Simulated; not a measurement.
Method: DFT PBE, scalar-relativistic, plane waves, PAW. Cutoff 420 eV, Γ-centred meshes of about 0.25 Å⁻¹ or finer for metals and 0.3 Å⁻¹ for insulators (2π included), Gaussian smearing. No spin polarisation.

A search over trial structures of Al3H2 gave this relaxed cell.

```xyz
5
Lattice="2.8329 0.0000 0.0000 -1.4164 2.4533 0.0000 0.0000 0.0000 11.7230" Properties=species:S:1:pos:R:3 pbc="T T T"
Al    1.4164    0.8178    9.4119
Al    0.0000    1.6356    2.3111
Al    0.0000    0.0000    0.0000
H     0.0000    0.0000    5.4861
H     0.0000    0.0000    6.2368
```

Wave vectors count in units of this cell's reciprocal vectors.

Problem. Is it a true minimum?

Solution. No. The phonons on a 3×3×1 q mesh of the computed 5-atom cell go imaginary, to 152i cm⁻¹ at q = (0.00, 0.00, 0.00). (Phonon run: 12×12×4 k mesh, Gaussian smearing of 0.10 eV.) A kick in a repeat of the cell lowered it by 5 meV/atom on a coarse mesh, into P1, which no converged run confirmed. Around Al on a site of symmetry 3m lie 9 Al at 2.83 Å; Al on a site of symmetry -3m has 12 Al at 2.83 Å; H has 1 H at 0.75 Å.

Weakly bound directions are ill-defined at this level, which has no dispersion term. Phonons of metals hang on the k mesh and the smearing.

Wall-clock times, where recorded: PBE cell relaxation (5 atoms), 26 s on one thread; PBE phonon run, 85 s on 3 threads. They ran on AMD EPYC 7R43 (Zen 3). Each time covers all that its run computed. The hosts were shared, so the times are rough. The program was a development build.
